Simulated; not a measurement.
What DFT gives for Cs$_{2}$S

```
CELL_PARAMETERS angstrom
8.08790 -0.11688 0.02541
-0.05844 4.06104 0.06236
0.01270 0.06236 4.08537
ATOMIC_POSITIONS crystal
Cs 0.99122 0.98806 0.02644
Cs 0.50993 0.01701 0.01081
S 0.74113 0.48537 0.50476
```

Single point with PBE, no spin polarisation. Cutoff 420 eV, PAW datasets, 3×5×5 (shifted by 0.5, 0.5, 0 steps) k mesh, fermi-dirac filling (width 0.1 eV).

Metal or insulator? Give the gap.

The gap on the k mesh is 0.59 eV; the mesh may miss the band edges, so the true gap of this level can be smaller.

What is the formation energy?

-0.77 eV an atom against the elements' usual phases (free molecules for gases, crystals otherwise, with no correction for O₂ or N₂), so it is bound against them; other compounds may still compete. Relaxing would lower it.

Describe some of the short contacts.

Cs–S at 3.30 Å: least valence density 0.13 e/Å³ and ELF 0.12 there, a closed-shell (ionic or weak) contact. Cs–Cs at 3.90 Å: least valence density 0.03 e/Å³ and ELF 0.01 there, so no covalent bond. Both are smooth PAW fields, read partly inside the augmentation spheres.

How is the charge shared?

Bader charges in e: Cs +0.66, S -1.33. In the mean Cs gives up most and S takes most.

Is the cell too large or too small?

The pressure is 0.2 GPa (compression positive), so with the atoms held at these fractions the cell is close to zero pressure. The principal stresses -2.1, 1.2, 1.5 GPa differ, so its shape would change too.

Origin: a cell with a point defect, so it need not be a known compound. Caveats: an odd or shifted mesh can miss the band edges, so this level's true gap may be smaller.

Run time: the run behind this (3 atoms in its input) needed 23 s on 2 threads (processor not recorded). The program was a development build.
